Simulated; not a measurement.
Computed with DFT PBE, scalar-relativistic, plane waves, PAW. Settings: cutoff 420 eV, Γ-centred meshes spaced at most about 0.3 Å⁻¹ (2π included), Gaussian smearing. No spin polarisation.

These are static total energies at zero pressure.

**Question.** Which of these relaxed structures of HfHBr3 is the lowest in energy?
1.

```cif
data_structure
_symmetry_space_group_name_H-M 'Amm2'
_symmetry_Int_Tables_number 38
_cell_length_a 3.4174
_cell_length_b 10.1861
_cell_length_c 10.1683
_cell_angle_alpha 90.000
_cell_angle_beta 90.000
_cell_angle_gamma 90.000
_cell_volume 353.96
loop_
_atom_site_label
_atom_site_type_symbol
_atom_site_symmetry_multiplicity
_atom_site_Wyckoff_symbol
_atom_site_fract_x
_atom_site_fract_y
_atom_site_fract_z
_atom_site_occupancy
Hf1 Hf 2 a 0.00000 0.00000 0.56172 1
H1 H 2 b 0.50000 0.00000 0.45181 1
Br1 Br 4 e 0.50000 0.21176 0.58062 1
Br2 Br 2 a 0.00000 0.00000 0.80642 1
```

2.

```cif
data_structure
_symmetry_space_group_name_H-M 'R3m:H'
_symmetry_Int_Tables_number 160
_cell_length_a 8.8449
_cell_length_b 8.8449
_cell_length_c 14.2150
_cell_angle_alpha 90.000
_cell_angle_beta 90.000
_cell_angle_gamma 120.000
_cell_volume 963.07
loop_
_atom_site_label
_atom_site_type_symbol
_atom_site_symmetry_multiplicity
_atom_site_Wyckoff_symbol
_atom_site_fract_x
_atom_site_fract_y
_atom_site_fract_z
_atom_site_occupancy
Hf1 Hf 3 a 0.33333 0.66667 0.41316 1
H1 H 3 a 0.33333 0.66667 0.28540 1
Br1 Br 9 b 0.51114 0.48886 0.12292 1
```

**Answer.** 2. The other, cell 1, lies 50 meV/atom higher. Forms: cell 2 R3m; cell 1 Amm2. Counting Br or H atoms around Hf (for each partner element, those within 1.25 times its shortest distance or 1.15 times the sum of covalent radii, where it is the nearest in units of that sum or under 1.3): cell 2 has Hf 4; cell 1 has Hf 7. Both come from invented guesses.

Weakly bound directions are ill-defined at this level, which has no dispersion term (R3m, Amm2), and this can change margins and order among such cells. Spin–orbit coupling, which can matter for Hf, is left out. With hydrogen, zero-point motion can shift such differences by 10 meV/atom or more. Cells relaxed within their symmetry can be saddle points. Some structure types and database cells were kept out of the candidates from the start, so a known form may be missing.
